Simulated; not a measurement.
**Computed properties of Al₄AsN₃ (ordering on zincblende)**

All numbers come from a plane-wave code. These are computed values for a non-magnetic cell that may be hypothetical; none is a measurement.

Structure: Al₄AsN₃ as one 8-atom ordering (P-4m2) on the zincblende lattice, at its r2SCAN minimum. N is surrounded by 4 Al at 1.93 Å; Al is surrounded by 4 N at 1.93 Å; Al is surrounded by 2 N at 1.93 Å and 2 As at 2.35 Å; As is surrounded by 4 Al at 2.35 Å.

Space group P-4m2 (No. 115). a = 3.301 Å, b = 3.301 Å, c = 9.380 Å, α = 90.00°, β = 90.00°, γ = 90.00°

| atom | site | symmetry | x | y | z |
| --- | --- | --- | --- | --- | --- |
| N | 2e | 2mm. | 0.0000 | 0.0000 | 0.2141 |
| Al | 2g | 2mm. | 0.0000 | 0.5000 | 0.1074 |
| N | 1b | -4m2 | 0.5000 | 0.5000 | 0.0000 |
| Al | 2g | 2mm. | 0.0000 | 0.5000 | 0.6785 |
| As | 1c | -4m2 | 0.5000 | 0.5000 | 0.5000 |

Relaxed lattice by functional, symmetry kept:
```csv
functional,k mesh,a (Å),c (Å),volume (Å³/atom)
PBE,8×8×4,3.299,9.595,13.06
r2SCAN,8×8×4,3.301,9.380,12.78
```

On this one geometry the levels give:
```tsv
level	k mesh	gap (eV)	kind	edges	least direct gap (eV)
PBE	8×8×4	none (overlap 1.24)	–	–	–
PBE+SOC	8×8×4	none (overlap 1.23)	–	–	–
r2SCAN	8×8×4	none (overlap 1.02)	–	–	–
```
All runs use a smearing of 0.02 eV.
Wave cutoffs: 420 eV, 500 eV (r2SCAN).

With r2SCAN the bands overlap by 1.02 eV (counted from 1, band 21 peaks at X and band 22 bottoms out at M): no gap. With PBE+SOC the bands overlap by 1.23 eV (counted from 1, band 42 peaks at X and band 43 bottoms out at M): no gap.

No level opens a gap, but no hybrid is among them, and semilocal functionals can close a real gap.

Only the levels marked +SOC include spin-orbit coupling.

Where bands overlap the cell is a metal at that level, and these k meshes limit energies, forces and stress.

Cost: 5 timed runs behind this (inputs of 8 atoms) needed 9 to 74 s of wall time each (median 48 s), on 2 threads of AMD EPYC 7R13 (Zen 3), plus one NVIDIA H100 GPU for one of the runs. Among them: PBE band structure, 9 s on 2 threads; r2SCAN single point, 14 s on 2 threads; PBE relaxation, 53 s on 2 threads; r2SCAN relaxation, 74 s on 2 threads. Launch command of the longest: `dft run input.yaml --threads 2 --pin off --max-ram 29491MiB --backend cpu --events-out ev --progress --plain --runs-dir out`. This isn't a like-for-like benchmark. The hosts were shared, and the program was a development build.
